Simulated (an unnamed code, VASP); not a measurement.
**One calculation of Sc, two programs**

INCAR

```
SYSTEM = Sc
PREC = Accurate
ENCUT = 600
EDIFF = 1E-6
ISMEAR = 0
SIGMA = 0.1
LREAL = .False.
LASPH = .True.
NELM = 100
ALGO = Normal
ISIF = 3
LWAVE = .False.
LCHARG = .False.
GGA = PE
IBRION = 2
NSW = 90
EDIFFG = -0.04
```

The input KPOINTS:

```
Automatic mesh
0
Gamma
  4 2 6
  0 0 0
```

Contents of POSCAR:

```
Sc
1.0
    4.5474980551      0.0000000000      0.0000000000
    0.0000000000      7.5389455018      0.0000000000
    0.0000000000      0.0000000000      3.3907539720
Sc
4
Direct
    0.0205000000      0.2500000000      0.6348000000
    0.9795000000      0.7500000000      0.3652000000
    0.4795000000      0.7500000000      0.1348000000
    0.5205000000      0.2500000000      0.8652000000
```

Input for the unnamed code:

```yaml
crystal:
  lattice:
    - [4.5474980551, 0.0, 0.0]
    - [0.0, 7.5389455018, 0.0]
    - [0.0, 0.0, 3.390753972]
  atoms:
    - { symbol: Sc, position: [0.0205, 0.25, 0.6348] }
    - { symbol: Sc, position: [0.9795, 0.75, 0.3652] }
    - { symbol: Sc, position: [0.4795, 0.75, 0.1348] }
    - { symbol: Sc, position: [0.5205, 0.25, 0.8652] }
basis:
  ecutwfc: 420
kpoints:
  mp_grid: { grid: [4, 2, 6] }
hamiltonian:
  xc: pbe
scf:
  occupations: { method: gaussian, width: 0.1 }
  lower_state_search: "off"
output:
  forces: true
  stress: true
  eigenvalues: true
relax:
  adjacent_minimum: "off"
  f_tol: 0.04
  max_steps: 70
  cell: { stress_tol: 0.4 }
```

Alike in both runs: task relaxation of cell and atoms; functional PBE; k mesh 4 × 2 × 6; occupations gaussian, width 0.1 eV; no spin polarisation.

|  | VASP | unnamed code |
| --- | --- | --- |
| version | VASP 6.6.1 | unnamed code |
| potentials or method | VASP PAW PBE potentials, release 64 (Sc_sv) | scalar-relativistic, plane waves, PAW |
| plane-wave cutoff (eV) | 600 | 420 |
| valence electrons in the cell | 44 | 44 |

```csv
,VASP,unnamed code,unnamed code less VASP
"gap on the k mesh at the Fermi level, each at its own relaxed structure (eV)",none,none,-
relaxed volume (Å³/atom),24.69,24.69,-0.003
relaxed cell length with the largest relative difference (Å),5.740,5.733,-0.0071
energy change over the relaxation (meV/atom),-1433,-1428,+5.1
```

A gap of «none» marks a metal or a gap that the smearing closes.

Caveats: the k mesh is coarse (spacing up to 0.42 Å⁻¹), so the values aren't converged; the volume moved by over 15 % (VASP).
